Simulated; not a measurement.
InP, InAs, InSb, InBi: one prototype (NiAs type), with P, As, Sb, Bi on the same site. Each was relaxed with r2SCAN, and the gaps are read on those cells (d direct, i indirect). Simulated, non-magnetic, generated structures, which need not be known phases.

```json
{"compound": "InP", "a (Å)": "3.853", "c (Å)": "6.553", "gap, PBE (eV)": "none (overlap 2.75)", "gap, r2SCAN (eV)": "none (overlap 2.59)"}
{"compound": "InAs", "a (Å)": "3.965", "c (Å)": "6.849", "gap, PBE (eV)": "none (overlap 3.03)", "gap, r2SCAN (eV)": "none (overlap 3.09)"}
{"compound": "InSb", "a (Å)": "4.227", "c (Å)": "7.371", "gap, PBE (eV)": "none (overlap 3.11)", "gap, r2SCAN (eV)": "none (overlap 3.20)"}
{"compound": "InBi", "a (Å)": "4.339", "c (Å)": "7.588", "gap, PBE (eV)": "none (overlap 3.06)", "gap, r2SCAN (eV)": "none (overlap 3.15)"}
```

From InP to InAs, a changes by +0.112 Å. From InAs to InSb, a changes by +0.261 Å. From InSb to InBi, a changes by +0.112 Å.

The runs are scalar-relativistic, without spin-orbit coupling.

Where bands overlap the cell is a metal at that level, and these k meshes limit energies, forces and stress.

Time and hardware: 16 timed runs behind this (inputs of 4 atoms) took 3.1 to 81 s of wall time each (median 13 s), on 2 threads of various AMD EPYC and Arm Neoverse processors. The hosts were shared with other jobs. The program was a development build.
